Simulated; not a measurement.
## How far is PAW off for CaS?

```
Ca S
1.0
     3.48762   -0.03488   -0.03488
    -0.03488    3.48762   -0.03488
    -0.03488   -0.03488    3.48762
Ca S
1 1
Direct
  0.00000 0.00000 0.00000
  0.50000 0.50000 0.50000
```

Atom numbers follow the list: Ca1, S2.

The conventional cell has a = 4.982 Å, b = 4.982 Å, c = 5.920 Å, α = 90.00°, β = 90.00°, γ = 120.00°. Around Ca (atom 1) lie 8 S at 2.96 to 3.04 Å. Around S (atom 2) lie 8 Ca at 2.96 to 3.04 Å.

The structure comes from a relaxation in the same program, started in the CsCl type. Whether it is a known phase or the ground state wasn't checked. The listed cell was then made from it by scaling, straining or moving an atom.

Levels of theory: DFT, PBE, PAW with the program's default frozen-core files, scalar-relativistic; DFT, PBE, all-electron PAW with datasets made for the crystal, scalar-relativistic; DFT, PBE, all-electron LAPW, scalar-relativistic.

For PAW: a Γ-centred 11×11×11 k mesh, Fermi–Dirac smearing of 0.05 eV, cutoff 420 eV, no spin polarisation. The crystal-made all-electron datasets (AE datasets) take a cutoff of 240 eV at this cell. LAPW targets a basis error of 1 meV/atom. The runs share mesh, smearing and spin set-up. Plane-wave (PAW) pressures include the program's estimate of the Pulay term.

Stress and pressure are positive in compression.

The change that made this cell: equal xy, yz and zx engineering shear strains of -2 %.

```
                             quantity    PAW  AE datasets   LAPW
                       pressure (GPa)   0.10         0.09   0.09
                        band gap (eV)  1.506        1.506  1.506
field gradient Vzz at Ca1 (10²¹ V/m²)  -0.66        -0.66      –
 field gradient Vzz at S2 (10²¹ V/m²)  -0.30        -0.30      –
```

PAW's pressure differs from the LAPW value by about 0.01 GPa or less.

Time and hardware: 3 timed runs behind this (inputs of 2 atoms) took 8 to 24 s of wall time each, on one thread (processor not recorded). The program was a development build.
